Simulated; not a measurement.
Two states of GdGa$_{2}$

```
CELL_PARAMETERS angstrom
-2.21898 3.67840 3.62900
4.64962 0.02182 0.10700
2.25480 3.84553 -3.77420
ATOMIC_POSITIONS crystal
Ga 0.21636 0.18915 0.87528
Ga 0.58116 0.18992 0.28517
Ga 0.80487 0.86812 0.08426
Ga 0.42247 0.80344 0.75214
Gd 0.79185 0.52578 0.72009
Gd 0.26421 0.50363 0.25804
```

Level: PBE; 420 eV; 4×5×4 (shifted by 0, 0, 0.5 steps) mesh; gaussian occupations (width 0.0857 eV); the program, fixed geometry.

State A: Gd5 up, Gd6 down (collinear spin). State B: Gd5 up, Gd6 up (collinear spin).

Question: Which state is lower, and how do they differ?

Answer: State B is lower by 6.6 meV an atom at zero smearing. So small a gap isn't resolved on this mesh where a state is a metal.

| state | free energy (meV/atom) | largest moment in a small sphere (μB) | net moment (μB/cell) | gap on mesh (eV) | pressure (GPa) | largest force (eV/Å) |
| --- | --- | --- | --- | --- | --- | --- |
| A | 6.8 | 6.94 | 0.02 | metal | 1.5 | 2.29 |
| B | 0.0 | 7.01 | 14.71 | metal | 1.4 | 2.40 |

Origin: a cell with some sites substituted, so it need not be a known compound. Caveats: the k mesh is coarse if the cell is a metal; atoms or cell far from equilibrium; f shells without a U or exact exchange are poorly placed.

Of two timed runs behind this (inputs of 6 atoms), the shorter took 45 s of wall time and the longer 85 s, on one thread (processor not recorded). The program was a development build.
